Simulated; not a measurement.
**SiC2N4: the band gap up the ladder of functionals**

An exercise on one series of results from a longer session: the logs are not shown, and one member is left open.

Code: an electronic-structure code. PAW datasets, plane waves. Note: simulated data, non-magnetic, for a generated structure that need not be the stable one.

## Starting point

The cell was relaxed beforehand with r2SCAN.

It is monoclinic, Pm (No. 6); conventional cell a = 6.803 Å, b = 2.582 Å, c = 6.809 Å, β = 118.8°, 7.48 Å³ an atom. Near C stand 4 N at 1.41–1.51 Å; near Si stand 4 N at 1.66–1.70 Å; near Si stand 4 N at 1.64–1.74 Å; near C stand 4 N at 1.43–1.55 Å; near C stand 4 N at 1.49–1.53 Å.

As a file:

```cif
data_structure
_symmetry_space_group_name_H-M 'Pm'
_symmetry_Int_Tables_number 6
_cell_length_a 6.8028
_cell_length_b 2.5820
_cell_length_c 6.8088
_cell_angle_alpha 90.000
_cell_angle_beta 118.844
_cell_angle_gamma 90.000
_cell_volume 104.76
loop_
_atom_site_label
_atom_site_type_symbol
_atom_site_symmetry_multiplicity
_atom_site_Wyckoff_symbol
_atom_site_fract_x
_atom_site_fract_y
_atom_site_fract_z
_atom_site_occupancy
C1 C 1 b 0.56883 0.50000 0.75982 1
Si1 Si 1 a 0.82701 0.00000 0.60645 1
Si2 Si 1 a 0.77174 0.00000 0.16349 1
C2 C 1 b 0.24015 0.50000 0.83158 1
C3 C 1 b 0.19523 0.50000 0.41786 1
C4 C 1 a 0.40023 0.00000 0.22389 1
N1 N 1 b 0.33061 0.50000 0.67320 1
N2 N 1 a 0.64614 0.00000 0.32557 1
N3 N 1 b 0.69988 0.50000 0.99509 1
N4 N 1 a 0.62539 0.00000 0.68177 1
N5 N 1 a 0.05735 0.00000 0.35250 1
N6 N 1 b 0.00086 0.50000 0.70754 1
N7 N 1 a 0.31889 0.00000 0.97488 1
N8 N 1 b 0.31769 0.50000 0.28636 1
```

Set-up of the first run:

Input file input.yaml:

```yaml
crystal:
  lattice:
    - [6.9243867509, 0.0, -0.0034301288]
    - [0.0, 2.5819964074, 0.0]
    - [-3.4652322807, 0.0, 5.8611085474]
  atoms:
    - { symbol: C, position: [0.568830838, 0.5, 0.8090060461] }
    - { symbol: Si, position: [0.8270086575, 0.0, 0.2205542618] }
    - { symbol: Si, position: [0.7717429033, 0.0, 0.6082496864] }
    - { symbol: C, position: [0.2401532435, 0.5, 0.4085747552] }
    - { symbol: C, position: [0.1952263378, 0.5, 0.7773713148] }
    - { symbol: C, position: [0.4002337689, 0.0, 0.1763457396] }
    - { symbol: "N", position: [0.3306092168, 0.5, 0.6574117223] }
    - { symbol: "N", position: [0.6461438244, 0.0, 0.3205703215] }
    - { symbol: "N", position: [0.6998753317, 0.5, 0.7047839236] }
    - { symbol: "N", position: [0.6253936243, 0.0, 0.9436279593] }
    - { symbol: "N", position: [0.0573456452, 0.0, 0.7048499915] }
    - { symbol: "N", position: [1.0008561596, 0.5, 0.29331609] }
    - { symbol: "N", position: [0.3188895137, 0.0, 0.3440080524] }
    - { symbol: "N", position: [0.3176909348, 0.5, 0.0313301356] }
kpoints:
  mp_grid: { grid: [4, 10, 4] }
  band_path:
    path:
      - [0.0, 0.0, 0.0]
      - [1.527266881627e-18, -0.5, -1.527266881627e-18]
      - [0.5, -0.5, -0.5]
      - [0.5, -5.764058151321e-35, -0.5]
      - [0.0, 0.0, 0.0]
      - [-1.112255450437e-16, -3.378948694096e-19, -0.5]
      - [-1.110875001356e-16, -0.5, -0.5]
      - [1.527266881627e-18, -0.5, -1.527266881627e-18]
      - [-0.5, -0.5, -3.438616726068e-17]
      - [-0.5, -3.378948694096e-19, -3.438616726068e-17]
      - [0.0, 0.0, 0.0]
    npoints: 10
hamiltonian:
  xc: pbe
scf:
  occupations: { method: fermi_dirac, width: 0.02 }
  n_extra_bands: 7
output:
  forces: true
  stress: true
  eigenvalues: true
```

Steps of the session up to this table: Band structure with PBE; r2SCAN at the same geometry; Single point with HSE06; PBE0.

One table of the session follows, with a row left open; its other results are not shown here.

```
 level  gap (eV)
   PBE      2.60
r2SCAN      3.05
 HSE06         ?
  PBE0      4.78
```

Estimate the missing values for HSE06.

**Answer.** gap (eV): 4.01. In the column «gap (eV)» it lies between r2SCAN (3.05) and PBE0 (4.78).

Meshes: PBE 4×10×4, r2SCAN 4×10×4, HSE06 4×6×4, PBE0 4×6×4

The gap runs from 2.60 eV (PBE) to 4.78 eV (PBE0). Against HSE06, PBE is short by 1.41 eV, at 65 % of it, and r2SCAN 76 %. PBE0 lies 0.77 eV above HSE06, which differs from it by screening the long-range exchange.

Limits of these values: Warnings in the runs' records: stress exchange threshold loose, stress scf threshold loose.

Wall time of the runs with 14 atoms in the input: r2SCAN single point, 12 s; PBE band structure, 16 s; PBE0 single point, 84 s; HSE06 single point, 93 s. They ran on one NVIDIA H100 GPU, with 2 threads of AMD EPYC 7R13 (Zen 3). Each time covers all that its run computed. The hosts were shared, and the program was a development build.
